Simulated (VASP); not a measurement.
# ScAs in VASP: relaxing the cell with several functionals

Cell and atoms of ScAs in the rocksalt structure are relaxed with PBE, r2SCAN, PBEsol and LDA. The results are then set beside those of the unnamed code from the same starts.

Program: VASP 6.6.1. PAW datasets, plane waves, zero pressure. Calculated at 0 K for a non-magnetic cell.

## (1) The structure to begin with

The symmetry is Fm-3m (No. 225, cubic); conventional cell a = 6.027 Å, 27.36 Å³ an atom. Near Sc stand 6 As at 3.01 Å; near As stand 6 Sc at 3.01 Å.

Coordinates:

```cif
data_structure
_symmetry_space_group_name_H-M 'Fm-3m'
_symmetry_Int_Tables_number 225
_cell_length_a 6.0267
_cell_length_b 6.0267
_cell_length_c 6.0267
_cell_angle_alpha 90.000
_cell_angle_beta 90.000
_cell_angle_gamma 90.000
_cell_volume 218.89
loop_
_atom_site_label
_atom_site_type_symbol
_atom_site_symmetry_multiplicity
_atom_site_Wyckoff_symbol
_atom_site_fract_x
_atom_site_fract_y
_atom_site_fract_z
_atom_site_occupancy
Sc1 Sc 4 a 0.00000 0.00000 0.00000 1
As1 As 4 b 0.50000 0.00000 0.00000 1
```

## (2) Relaxing with PBE

Input file INCAR:

```
ENCUT = 600.000000
SIGMA = 0.020000
EDIFF = 1.00e-07
EDIFFG = -5.00e-03
GGA = PE
PREC = Accurate
IBRION = 2
ISIF = 3
ISMEAR = -1
NBANDS = 15
NELM = 120
NSW = 40
LASPH = .TRUE.
LCHARG = .FALSE.
LWAVE = .FALSE.
LREAL = .FALSE.
```

Input file KPOINTS:

```
KPOINTS created by Atomic Simulation Environment
0
Gamma
6 6 6
0 0 0
```

Input file POSCAR:

```
Sc As
 1.0000000000000000
     0.0000000000000000    3.0133340000000000    3.0133340000000000
     3.0133340000000000    0.0000000000000000    3.0133340000000000
     3.0133340000000000    3.0133340000000000    0.0000000000000000
 Sc  As
   1   1
Cartesian
  0.0000000000000000  0.0000000000000000  0.0000000000000000
  3.0133340000000000  3.0133340000000000  3.0133340000000000
```

The run uses the recommended PBE PAW datasets (16 valence electrons a neutral cell).

OSZICAR:

```text
N       E                     dE             d eps       ncg     rms          rms(c)
DAV:   1     0.117708171777E+03    0.11771E+03   -0.72577E+03   480   0.109E+03
DAV:   2    -0.950685195201E+01   -0.12722E+03   -0.12204E+03   487   0.318E+02
DAV:   3    -0.154141171063E+02   -0.59073E+01   -0.57890E+01   710   0.681E+01
DAV:   4    -0.155903348426E+02   -0.17622E+00   -0.17608E+00   532   0.112E+01
DAV:   5    -0.155968352092E+02   -0.65004E-02   -0.64964E-02   738   0.227E+00    0.681E+00
DAV:   6    -0.129720821931E+02    0.26248E+01   -0.36657E+00   746   0.236E+01    0.170E+00
DAV:   7    -0.129662109204E+02    0.58713E-02   -0.26693E-01   574   0.306E+00    0.120E+00
DAV:   8    -0.129655964380E+02    0.61448E-03   -0.91831E-02   697   0.310E+00    0.637E-01
DAV:   9    -0.129543438024E+02    0.11253E-01   -0.16033E-02   727   0.205E+00    0.245E-01
DAV:  10    -0.129543848720E+02   -0.41070E-04   -0.84863E-04   718   0.358E-01    0.192E-01
DAV:  11    -0.129544662690E+02   -0.81397E-04   -0.67138E-04   725   0.212E-01    0.830E-02
DAV:  12    -0.129542821475E+02    0.18412E-03   -0.19404E-04   703   0.239E-01    0.278E-02
DAV:  13    -0.129542807977E+02    0.13497E-05   -0.32334E-05   711   0.658E-02    0.116E-02
DAV:  14    -0.129542786857E+02    0.21120E-05   -0.20826E-06   725   0.133E-02    0.333E-03
DAV:  15    -0.129542784849E+02    0.20078E-06   -0.69093E-07   732   0.798E-03    0.505E-04
DAV:  16    -0.129542785011E+02   -0.16146E-07   -0.20262E-08   268   0.139E-03
   1 F= -.12954279E+02 E0= -.12954250E+02  d E =-.129543E+02
       N       E                     dE             d eps       ncg     rms          rms(c)
DAV:   1    -0.264627656212E+02   -0.13508E+02   -0.31499E+02   494   0.248E+02    0.241E+01
DAV:   2    -0.157545399393E+02    0.10708E+02   -0.18490E+01   600   0.603E+01    0.997E+00
DAV:   3    -0.137230454244E+02    0.20315E+01   -0.57798E+00   671   0.347E+01    0.385E+00
DAV:   4    -0.136719443043E+02    0.51101E-01   -0.67769E-01   672   0.144E+01    0.195E+00
DAV:   5    -0.136412147118E+02    0.30730E-01   -0.39478E-01   632   0.119E+01    0.240E+00
DAV:   6    -0.135979062143E+02    0.43308E-01   -0.95712E-02   640   0.551E+00    0.926E-02
DAV:   7    -0.135984436872E+02   -0.53747E-03   -0.54146E-03   487   0.574E-01    0.135E-01
DAV:   8    -0.135984491647E+02   -0.54774E-05   -0.57309E-05   730   0.110E-01    0.975E-02
DAV:   9    -0.135984386413E+02    0.10523E-04   -0.13610E-05   684   0.522E-02    0.204E-02
DAV:  10    -0.135984358809E+02    0.27604E-05   -0.64403E-06   704   0.430E-02    0.937E-03
DAV:  11    -0.135984355555E+02    0.32544E-06   -0.40534E-07   617   0.534E-03    0.297E-03
DAV:  12    -0.135984355387E+02    0.16767E-07   -0.81843E-08   430   0.528E-03
   2 F= -.13598436E+02 E0= -.13597541E+02  d E =-.644157E+00
       N       E                     dE             d eps       ncg     rms          rms(c)
DAV:   1    -0.142858070832E+02   -0.68737E+00   -0.15579E+01   530   0.555E+01    0.600E+00
DAV:   2    -0.137617642213E+02    0.52404E+00   -0.12385E+00   640   0.219E+01    0.152E+00
DAV:   3    -0.136820700959E+02    0.79694E-01   -0.10837E-01   682   0.250E+00    0.832E-01
DAV:   4    -0.136633989091E+02    0.18671E-01   -0.62711E-02   610   0.193E+00    0.324E-01
DAV:   5    -0.136634758384E+02   -0.76929E-04   -0.40636E-03   734   0.103E+00    0.182E-01
DAV:   6    -0.136628590031E+02    0.61684E-03   -0.15362E-03   655   0.645E-01    0.378E-02
DAV:   7    -0.136628310137E+02    0.27989E-04   -0.83081E-05   719   0.130E-01    0.165E-02
DAV:   8    -0.136628321179E+02   -0.11043E-05   -0.45374E-06   667   0.161E-02    0.624E-03
DAV:   9    -0.136628317081E+02    0.40989E-06   -0.39872E-07   668   0.102E-02    0.690E-04
DAV:  10    -0.136628316525E+02    0.55529E-07   -0.16484E-08   240   0.177E-03
   3 F= -.13662832E+02 E0= -.13662262E+02  d E =-.708553E+00
       N       E                     dE             d eps       ncg     rms          rms(c)
DAV:   1    -0.136665415287E+02   -0.37098E-02   -0.95780E-02   515   0.434E+00    0.455E-01
DAV:   2    -0.136632647462E+02    0.32768E-02   -0.60720E-03   608   0.145E+00    0.123E-01
DAV:   3    -0.136628272816E+02    0.43746E-03   -0.59511E-04   537   0.164E-01    0.638E-02
DAV:   4    -0.136627248803E+02    0.10240E-03   -0.35856E-04   712   0.197E-01    0.310E-02
DAV:   5    -0.136627215878E+02    0.32925E-05   -0.53086E-06   626   0.222E-02    0.116E-02
DAV:   6    -0.136627200845E+02    0.15033E-05   -0.13968E-06   545   0.115E-02    0.984E-04
DAV:   7    -0.136627201024E+02   -0.17943E-07   -0.48323E-08   296   0.275E-03
   4 F= -.13662720E+02 E0= -.13662227E+02  d E =-.708442E+00
       N       E                     dE             d eps       ncg     rms          rms(c)
DAV:   1    -0.136627293823E+02   -0.92978E-05   -0.27740E-05   522   0.732E-02    0.755E-03
DAV:   2    -0.136627284150E+02    0.96731E-06   -0.17166E-06   600   0.245E-02    0.211E-03
DAV:   3    -0.136627282869E+02    0.12808E-06   -0.17840E-07   373   0.284E-03    0.109E-03
DAV:   4    -0.136627283088E+02   -0.21893E-07   -0.81308E-08   240   0.364E-03
   5 F= -.13662728E+02 E0= -.13662234E+02  d E =-.820636E-05
       N       E                     dE             d eps       ncg     rms          rms(c)
DAV:   1    -0.136627615167E+02   -0.33230E-04   -0.25352E-04   515   0.224E-01    0.232E-02
DAV:   2    -0.136627527418E+02    0.87749E-05   -0.15682E-05   600   0.738E-02    0.636E-03
DAV:   3    -0.136627515861E+02    0.11557E-05   -0.16551E-06   515   0.874E-03    0.327E-03
DAV:   4    -0.136627514876E+02    0.98500E-07   -0.96388E-07   711   0.108E-02
   6 F= -.13662751E+02 E0= -.13662254E+02  d E =-.313852E-04
       N       E                     dE             d eps       ncg     rms          rms(c)
DAV:   1    -0.136627518259E+02   -0.23973E-06   -0.45604E-08   240   0.272E-03    0.738E-04
DAV:   2    -0.136627518556E+02   -0.29684E-07   -0.55783E-09   240   0.126E-03
   7 F= -.13662752E+02 E0= -.13662254E+02  d E =-.367917E-06
       N       E                     dE             d eps       ncg     rms          rms(c)
DAV:   1    -0.136627526030E+02   -0.77715E-06   -0.27298E-07   487   0.741E-03    0.747E-04
DAV:   2    -0.136627525985E+02    0.44649E-08   -0.16020E-08   240   0.252E-03
   8 F= -.13662753E+02 E0= -.13662254E+02  d E =-.111092E-05
       N       E                     dE             d eps       ncg     rms          rms(c)
DAV:   1    -0.136627540533E+02   -0.14503E-05   -0.97218E-07   480   0.142E-02    0.154E-03
DAV:   2    -0.136627540144E+02    0.38930E-07   -0.64071E-08   380   0.495E-03
   9 F= -.13662754E+02 E0= -.13662255E+02  d E =-.252678E-05
       N       E                     dE             d eps       ncg     rms          rms(c)
DAV:   1    -0.136627569846E+02   -0.29313E-05   -0.38817E-06   515   0.285E-02    0.312E-03
DAV:   2    -0.136627568253E+02    0.15932E-06   -0.29145E-07   592   0.997E-03    0.910E-04
DAV:   3    -0.136627568071E+02    0.18204E-07   -0.31196E-08   240   0.116E-03
  10 F= -.13662757E+02 E0= -.13662258E+02  d E =-.531948E-05
       N       E                     dE             d eps       ncg     rms          rms(c)
DAV:   1    -0.136627629717E+02   -0.61464E-05   -0.15826E-05   515   0.558E-02    0.588E-03
DAV:   2    -0.136627623938E+02    0.57791E-06   -0.10274E-06   608   0.189E-02    0.163E-03
DAV:   3    -0.136627623189E+02    0.74975E-07   -0.98404E-08   278   0.221E-03
  11 F= -.13662762E+02 E0= -.13662262E+02  d E =-.108312E-04
       N       E                     dE             d eps       ncg     rms          rms(c)
DAV:   1    -0.136627755545E+02   -0.13161E-04   -0.63311E-05   515   0.111E-01    0.117E-02
DAV:   2    -0.136627732650E+02    0.22896E-05   -0.41237E-06   608   0.382E-02    0.325E-03
DAV:   3    -0.136627729646E+02    0.30030E-06   -0.41473E-07   494   0.436E-03    0.170E-03
DAV:   4    -0.136627729783E+02   -0.13668E-07   -0.20745E-07   434   0.545E-03
  12 F= -.13662773E+02 E0= -.13662271E+02  d E =-.214907E-04
       N       E                     dE             d eps       ncg     rms          rms(c)
DAV:   1    -0.136628032079E+02   -0.30243E-04   -0.26620E-04   515   0.229E-01    0.238E-02
DAV:   2    -0.136627940293E+02    0.91786E-05   -0.16592E-05   608   0.763E-02    0.653E-03
DAV:   3    -0.136627928064E+02    0.12229E-05   -0.16691E-06   522   0.872E-03    0.337E-03
DAV:   4    -0.136627926930E+02    0.11336E-06   -0.99702E-07   712   0.110E-02    0.176E-03
DAV:   5    -0.136627928068E+02   -0.11385E-06   -0.11106E-08   240   0.102E-03    0.836E-04
DAV:   6    -0.136627928891E+02   -0.82247E-07   -0.32097E-09   240   0.963E-04
  13 F= -.13662793E+02 E0= -.13662287E+02  d E =-.414015E-04
       N       E                     dE             d eps       ncg     rms          rms(c)
DAV:   1    -0.136628683336E+02   -0.75527E-04   -0.10679E-03   515   0.458E-01    0.479E-02
DAV:   2    -0.136628315698E+02    0.36764E-04   -0.66289E-05   608   0.151E-01    0.131E-02
DAV:   3    -0.136628266666E+02    0.49032E-05   -0.66647E-06   515   0.176E-02    0.669E-03
DAV:   4    -0.136628258891E+02    0.77749E-06   -0.39885E-06   719   0.221E-02    0.346E-03
DAV:   5    -0.136628260956E+02   -0.20649E-06   -0.41549E-08   289   0.200E-03    0.174E-03
DAV:   6    -0.136628262682E+02   -0.17262E-06   -0.12754E-08   240   0.191E-03    0.316E-04
DAV:   7    -0.136628262620E+02    0.62360E-08   -0.27415E-09   240   0.872E-04
  14 F= -.13662826E+02 E0= -.13662312E+02  d E =-.747744E-04
       N       E                     dE             d eps       ncg     rms          rms(c)
DAV:   1    -0.136630372163E+02   -0.21095E-03   -0.42743E-03   515   0.916E-01    0.958E-02
DAV:   2    -0.136628904803E+02    0.14674E-03   -0.26374E-04   600   0.302E-01    0.262E-02
DAV:   3    -0.136628709969E+02    0.19483E-04   -0.27453E-05   508   0.355E-02    0.134E-02
DAV:   4    -0.136628673380E+02    0.36589E-05   -0.16195E-05   719   0.445E-02    0.700E-03
DAV:   5    -0.136628677053E+02   -0.36727E-06   -0.18409E-07   472   0.393E-03    0.348E-03
DAV:   6    -0.136628680473E+02   -0.34204E-06   -0.53391E-08   338   0.245E-03    0.172E-04
DAV:   7    -0.136628680390E+02    0.83323E-08   -0.68869E-09   240   0.166E-03
  15 F= -.13662868E+02 E0= -.13662338E+02  d E =-.116551E-03
       N       E                     dE             d eps       ncg     rms          rms(c)
DAV:   1    -0.136635291806E+02   -0.66113E-03   -0.17109E-02   515   0.183E+00    0.192E-01
DAV:   2    -0.136629438575E+02    0.58532E-03   -0.10502E-03   600   0.601E-01    0.525E-02
DAV:   3    -0.136628658903E+02    0.77967E-04   -0.10932E-04   508   0.701E-02    0.268E-02
DAV:   4    -0.136628500859E+02    0.15804E-04   -0.64850E-05   719   0.899E-02    0.142E-02
DAV:   5    -0.136628507500E+02   -0.66411E-06   -0.73935E-07   488   0.785E-03    0.701E-03
DAV:   6    -0.136628514185E+02   -0.66845E-06   -0.23917E-07   536   0.483E-03    0.305E-04
DAV:   7    -0.136628514074E+02    0.11061E-07   -0.46570E-09   240   0.880E-04
  16 F= -.13662851E+02 E0= -.13662288E+02  d E =-.999198E-04
       N       E                     dE             d eps       ncg     rms          rms(c)
DAV:   1    -0.136631558799E+02   -0.30446E-03   -0.69686E-03   515   0.117E+00    0.123E-01
DAV:   2    -0.136629180786E+02    0.23780E-03   -0.43495E-04   608   0.388E-01    0.333E-02
DAV:   3    -0.136628863789E+02    0.31700E-04   -0.43377E-05   530   0.448E-02    0.172E-02
DAV:   4    -0.136628784985E+02    0.78804E-05   -0.25779E-05   712   0.552E-02    0.864E-03
DAV:   5    -0.136628778050E+02    0.69352E-06   -0.34169E-07   494   0.545E-03    0.337E-03
DAV:   6    -0.136628774466E+02    0.35843E-06   -0.72605E-08   398   0.278E-03    0.255E-04
DAV:   7    -0.136628774593E+02   -0.12684E-07   -0.11035E-08   240   0.178E-03
  17 F= -.13662877E+02 E0= -.13662336E+02  d E =-.125972E-03
```

OUTCAR, selected sections:

```text
k-points           NKPTS =     16   k-points in BZ     NKDIM =     16   number of bands    NBANDS=     15

   NELECT =      16.0000    total number of electrons

   dimension x,y,z NGX =    36 NGY =   36 NGZ =   36
   dimension x,y,z NGXF=    72 NGYF=   72 NGZF=   72

  energy-cutoff  :      600.00
  volume of cell :       41.44
      direct lattice vectors                 reciprocal lattice vectors
    -0.000000000  2.746667864  2.746667864    -0.182038756  0.182038756  0.182038756
     2.746667864  0.000000000  2.746667864     0.182038756 -0.182038756  0.182038756
     2.746667864  2.746667864  0.000000000     0.182038756  0.182038756 -0.182038756

 k-points in reciprocal lattice and weights: KPOINTS created by Atomic Simulation Env
   0.00000000  0.00000000  0.00000000       0.005
   0.16666667  0.00000000  0.00000000       0.037
   0.33333333  0.00000000  0.00000000       0.037
   0.50000000  0.00000000  0.00000000       0.019
   0.16666667  0.16666667  0.00000000       0.028
   0.33333333  0.16666667  0.00000000       0.111
   0.50000000  0.16666667  0.00000000       0.111
  -0.33333333  0.16666667  0.00000000       0.111
[... 8 more k-points ...]

 E-fermi :   4.5699

 k-point     1 :       0.0000    0.0000    0.0000
  band No.  band energies     occupation
      1     -44.8332      2.00000
      2     -23.4315      2.00000
      3     -23.4315      2.00000
      4     -23.4315      2.00000
      5      -6.7612      2.00000
      6       5.7190      0.00000
      7       5.7190      0.00000
      8       5.7190      0.00000
      9       5.7904      0.00000
     10       5.7904      0.00000
     11       5.7904      0.00000
     12       6.1957      0.00000
     13       6.1957      0.00000
     14       9.6387      0.00000
     15      13.8225      0.00000

 k-point     2 :       0.1667    0.0000    0.0000
  band No.  band energies     occupation
      1     -44.8315      2.00000
      2     -23.4538      2.00000
      3     -23.4333      2.00000
      4     -23.4333      2.00000
      5      -6.4436      2.00000
      6       3.4645      2.00000
      7       4.2854      2.00000
      8       4.2854      2.00000
      9       6.1345      0.00000
     10       6.1345      0.00000
     11       6.4801      0.00000
     12       7.9043      0.00000
     13       7.9043      0.00000
     14      11.0347      0.00000
     15      13.5207      0.00000

 k-point     3 :       0.3333    0.0000    0.0000
  band No.  band energies     occupation
      1     -44.8282      2.00000
      2     -23.4978      2.00000
      3     -23.4368      2.00000
      4     -23.4368      2.00000
      5      -5.6588      2.00000
      6       1.0934      2.00000
      7       3.2476      2.00000
      8       3.2476      2.00000
      9       6.8130      0.00000
     10       6.8130      0.00000
     11       6.9793      0.00000
     12       9.7533      0.00000
     13       9.7533      0.00000
     14      10.2302      0.00000
     15      13.3461      0.00000

 k-point     4 :       0.5000    0.0000    0.0000
  band No.  band energies     occupation
      1     -44.8265      2.00000
      2     -23.5195      2.00000
      3     -23.4386      2.00000
      4     -23.4386      2.00000
      5      -5.1265      2.00000
      6       0.0105      2.00000
      7       2.8897      2.00000
      8       2.8897      2.00000
      9       7.2534      0.00000
     10       7.2534      0.00000
     11       7.6750      0.00000
     12       8.9077      0.00000
     13      10.7995      0.00000
     14      10.7995      0.00000
     15      12.0791      0.00000

[... the tables of k-points 5 to 16 left out ...]

  Total       -0.0002538     -0.0002538     -0.0002538     -0.0000000     -0.0000000     -0.0000000
  in kB       -0.0098132     -0.0098132     -0.0098132     -0.0000000     -0.0000000     -0.0000000
  external PRESSURE =      -0.0098132 kB  Pullay stress =       0.0000000 kB

 POSITION                                       TOTAL-FORCE (eV/Angst)
 -----------------------------------------------------------------------------------
      0.00000      0.00000      0.00000         0.000000      0.000000      0.000000
      2.74667      2.74667      2.74667        -0.000000     -0.000000     -0.000000
 -----------------------------------------------------------------------------------
    total drift:                               -0.000000      0.000000      0.000000

  FREE ENERGIE OF THE ION-ELECTRON SYSTEM (eV)
  ---------------------------------------------------
  free  energy   TOTEN  =       -13.6628774593 eV

  energy  without entropy=      -13.6617939589  energy(sigma->0) =      -13.66233571
```

CONTCAR

```
Sc As
   1.00000000000000
    -0.0000000000000000    2.7466678638388182    2.7466678638388182
     2.7466678638388182    0.0000000000000000    2.7466678638388182
     2.7466678638388182    2.7466678638388182    0.0000000000000000
  Sc              As
     1     1
Direct
     0.0000000000000000    0.0000000000000000    0.0000000000000000
     0.5000000000000000    0.5000000000000000    0.5000000000000000

  0.00000000E+00  0.00000000E+00  0.00000000E+00
  0.00000000E+00  0.00000000E+00  0.00000000E+00
```

|  | before | after | change |
| --- | --- | --- | --- |
| a (Å) | 6.027 | 5.493 | -8.85 % |
| volume (Å³/atom) | 27.362 | 20.721 | -24.27 % |
| shortest distance (Å) | 3.013 | 2.747 | -8.85 % |
| space group | Fm-3m | Fm-3m | same |

The volume changed by more than a tenth on the basis chosen for the first cell, so this result needs a restart and is left out.

[end of part 1 of 3]
